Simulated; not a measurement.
## Two states of Eu₂PAu₂

```
Au P Eu
1.0
     2.22683    3.82973   -0.00265
    -2.15977    3.79102   -0.00944
     0.01244   -0.01279    8.06507
Au P Eu
2 1 2
Direct
  0.37802 0.37885 0.74033
  0.65654 0.67427 0.25949
  0.32941 0.29694 0.28735
  0.04686 0.96151 0.95205
  0.01937 0.99835 0.49601
```

Level: PBE, with U_eff = 6.16 eV on Eu f (all-electron-ortho-atomic projectors); 420 eV; 5×5×3 (shifted by 0.5, 0, 0 steps) mesh; fermi-dirac occupations (width 0.1 eV); the program, fixed geometry.

State A: Eu4 up, Eu5 down (collinear spin). State B: Eu4 up, Eu5 up (collinear spin).

Task: Compare the two self-consistent states.

Result: State B is lower by 5.7 meV an atom at zero smearing. So small a gap isn't resolved on this mesh where a state is a metal.

```json
{"state": "A", "free energy (meV/atom)": "5.6", "largest moment in a small sphere (μB)": "6.84", "net moment (μB/cell)": "0.08", "gap on mesh (eV)": "metal", "pressure (GPa)": "1.6", "largest force (eV/Å)": "1.81"}
{"state": "B", "free energy (meV/atom)": "0.0", "largest moment in a small sphere (μB)": "6.86", "net moment (μB/cell)": "14.43", "gap on mesh (eV)": "metal", "pressure (GPa)": "1.6", "largest force (eV/Å)": "1.81"}
```

Origin: a cell with a point defect, so it need not be a known compound. Caveats: the k mesh is coarse if the cell is a metal; atoms or cell far from equilibrium.

Timing: of two timed runs behind this (inputs of 5 atoms), the shorter took 2 min of wall time and the longer 2.3 min, on one thread (processor not recorded). The program was a development build.
